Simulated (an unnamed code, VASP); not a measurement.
Two plane-wave programs on AlRu

```
CELL_PARAMETERS angstrom
2.09708 1.21075 1.74810
-2.09708 1.21075 1.74810
0.00000 -2.42150 1.74810
ATOMIC_POSITIONS crystal
Al 0.00000 0.00000 0.00000
Ru 0.50000 0.50000 0.50000
```

Change from the starting cell: the structure that the rattled cell fell into.

Alike in both runs: task relaxation of cell and atoms; functional PBE; k mesh 6 × 6 × 6; occupations gaussian, width 0.1 eV; no spin polarisation.

|  | VASP | unnamed code |
| --- | --- | --- |
| version | VASP 6.6.1 | unnamed code |
| potentials or method | VASP PAW PBE potentials, release 64 (Al, Ru_pv) | scalar-relativistic, plane waves, PAW |
| plane-wave cutoff (eV) | 600 | 420 |
| valence electrons in the cell | 17 | 19 |

```tsv
	VASP	unnamed code	unnamed code less VASP
gap on the k mesh at the Fermi level, each at its own relaxed structure (eV)	none	none	-
relaxed volume (Å³/atom)	13.54	13.56	+0.016
relaxed cell length with the largest relative difference (Å)	3.003	3.004	+0.0011
energy change over the relaxation (meV/atom)	-6	-6	-0.1
```

A gap of «none» marks a metal or a gap that the smearing closes. The two sets of potentials don't hold the same shells in valence.

Time and hardware:

- unnamed code: 7.7 s of wall time on 1 thread of an Intel Xeon at 2.5 GHz (Skylake/Cascade Lake), started by `dft run input.yaml --threads 1 --pin off --max-ram 2560MiB --backend cpu --events-out ev --progress --plain --runs-dir out`.

Each time is that of a single run on a host shared with other jobs, which can slow it. The unnamed code's time covers its whole relaxation, of 4 steps. The unnamed code was a development build.
